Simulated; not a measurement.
**Mo₂WS₆: rattling a relaxed structure**

The cell was found from a structure generator's guess, not taken from experiment.

The calculation used DFT PBE, scalar-relativistic, plane waves, PAW. Cutoff 420 eV; k points 8×8×6 on the computed 9-atom cell (Γ-centred); Gaussian smearing, width 0.10 eV; no spin polarisation.

The cell below (9 atoms, space group C2/m (No. 12)) is relaxed within its symmetry.

```
Mo W S
1.0
     2.79257   -4.91034    0.01901
     2.79257    4.91034    0.01901
    -1.76098    0.00000    7.12158
Mo W S
2 1 6
Cartesian
  2.7926 2.9945 0.0190
  2.7926 -2.9945 0.0190
  2.7926 0.0000 0.0190
  3.7492 1.5903 1.6315
  3.7492 -1.5903 1.6315
  0.8791 0.0000 1.4142
  0.0749 1.5903 5.5281
  0.0749 -1.5903 5.5281
  2.9451 0.0000 5.7454
```

For the test it was strained at random (σ = 1.5 % a component), the atoms were moved at random (σ = 0.05 Å), and all was relaxed again on a coarse 6×6×4 mesh (in the run’s order of axes) with 0.20 eV smearing, with no symmetry imposed.

Weakly bound directions are ill-defined at this level, which has no dispersion term. Spin–orbit coupling, which can matter for W, is left out.

Task: What happens?

Result: It doesn't return. The energy falls by 38 meV/atom on that mesh, the volume changes by 1.3 %, and the end has space group Cm (No. 8) at a loose tolerance. Relaxed again on a 6×6×4 mesh with 0.02 eV smearing, the new structure lies 37 meV/atom below the first (mesh in the axes of the run's cell; the cell below is made exact in the group named). Space group P1 (No. 1), triclinic, a = 5.617 Å, b = 5.635 Å, c = 7.444 Å, α = 82.9°, β = 76.0°, γ = 60.2°. Around Mo on its first site lie 6 S at 2.30–2.57 Å, 2 Mo at 3.01–3.02 Å and 2 W at 3.02–3.06 Å; Mo on its second site is surrounded by 6 S at 2.30–2.57 Å, 2 Mo at 3.01–3.02 Å and 2 W at 3.02–3.06 Å; around W lie 6 S at 2.29–2.53 Å and 4 Mo at 3.02–3.06 Å; S on its first site has 1 Mo at 2.30 Å, 1 Mo at 2.53 Å and 1 W at 2.53 Å; 5 more sites not described.

```
Mo W S
1.0
     5.61657    0.00000    0.00000
     2.80456    4.88796    0.00000
     1.79733    0.03319    7.22362
Mo W S
2 1 6
Direct
  0.78448 0.38778 0.99662
  0.17214 0.61225 0.99664
  0.55044 0.00008 0.99602
  0.41483 0.68342 0.21344
  0.09984 0.31331 0.21344
  0.77898 0.99845 0.21375
  0.90551 0.67050 0.76913
  0.57421 0.33294 0.76914
  0.21956 0.00128 0.83182
```

Wall time of the runs with 9 atoms in the input, where recorded: PBE single point, 5.7 s; PBE cell relaxation (3 runs), 62 s to 3.2 min each. They ran on 4 threads of Arm Neoverse V2. Launch command: `dft run input.yaml --threads 4 --pin off --max-ram 8192MiB --backend cpu --events-out ev --progress --plain --runs-dir out`. The times give a sense of scale, and aren't a controlled comparison. The hosts were shared, and the program was a development build.
